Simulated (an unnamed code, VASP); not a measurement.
AlCo2 in VASP and in the unnamed code

INCAR

```
PREC = Accurate
ENCUT = 520
EDIFF = 1E-7
ISMEAR = -1
SIGMA = 0.1
LREAL = False
LASPH = True
NELM = 80
ALGO = Normal
ISIF = 2
LWAVE = False
LCHARG = False
GGA = PE
NBANDS = 30
```

The input KPOINTS:

```
Automatic mesh
0
Gamma
  5 5 5
```

The input POSCAR:

```
AlCo2
1.0
    0.0000000000      3.2641560000      3.2641560000
    3.2641560000      0.0000000000      3.2641560000
    3.2641560000      3.2641560000      0.0000000000
Co Al
4 2
Direct
    0.6250000000      0.6250000000      0.6250000000
    0.1250000000      0.6250000000      0.6250000000
    0.6250000000      0.6250000000      0.1250000000
    0.6250000000      0.1250000000      0.6250000000
    0.0000000000      0.0000000000      0.0000000000
    0.2500000000      0.2500000000      0.2500000000
```

Input for the unnamed code:

```yaml
crystal:
  lattice:
    - [0.0, 3.264156, 3.264156]
    - [3.264156, 0.0, 3.264156]
    - [3.264156, 3.264156, 0.0]
  atoms:
    - { symbol: Co, position: [0.625, 0.625, 0.625] }
    - { symbol: Co, position: [0.125, 0.625, 0.625] }
    - { symbol: Co, position: [0.625, 0.625, 0.125] }
    - { symbol: Co, position: [0.625, 0.125, 0.625] }
    - { symbol: Al, position: [0.0, 0.0, 0.0] }
    - { symbol: Al, position: [0.25, 0.25, 0.25] }
  symmetry: { tolerance: 0.0003 }
kpoints:
  mp_grid: { grid: [5, 5, 5], shift: [0, 0, 0] }
magnetization:
  spin_polarized: false
scf:
  occupations: { method: fermi_dirac }
hamiltonian:
  pseudopotentials: { kind: paw }
  xc: pbe
basis:
  ecutwfc: 420
output:
  forces: true
  stress: true
  eigenvalues: true
```

The cell was built by a generator and needn't be a form met in nature.

Alike in both runs: task single point; functional PBE; k mesh 5 × 5 × 5; no spin polarisation.

|  | VASP | unnamed code |
| --- | --- | --- |
| version | VASP 6.6.1 | unnamed code |
| potentials or method | VASP PAW PBE potentials, release 64 (Co, Al) | PAW plane waves |
| plane-wave cutoff (eV) | 520 | 420 |
| occupations | fermi-dirac, width 0.1 eV | fermi-dirac |
| valence electrons in the cell | 42 | 74 |

|  | VASP | unnamed code | unnamed code less VASP |
| --- | --- | --- | --- |
| gap on the k mesh at the Fermi level (eV) | none | none | - |
| pressure (GPa) | 3.8 | 4.4 | +0.61 |

A gap of «none» marks a metal or a gap that the smearing closes. The two sets of potentials don't hold the same shells in valence.

Spin polarisation is off, so any magnetic state and its effect on volume and gap are missing.

How long it took:

- unnamed code: 1.4 s of wall time on 1 thread of an Intel Xeon 6975P-C (Granite Rapids), started by `dft run input.yaml --threads 1 --pin off --max-ram 2560MiB --backend cpu --events-out ev --progress --plain --runs-dir out`.

Each time is that of a single run on a shared host, so it is rough. A run may also have computed things that aren't shown. The unnamed code was a development build. These times show the scale of the cost.
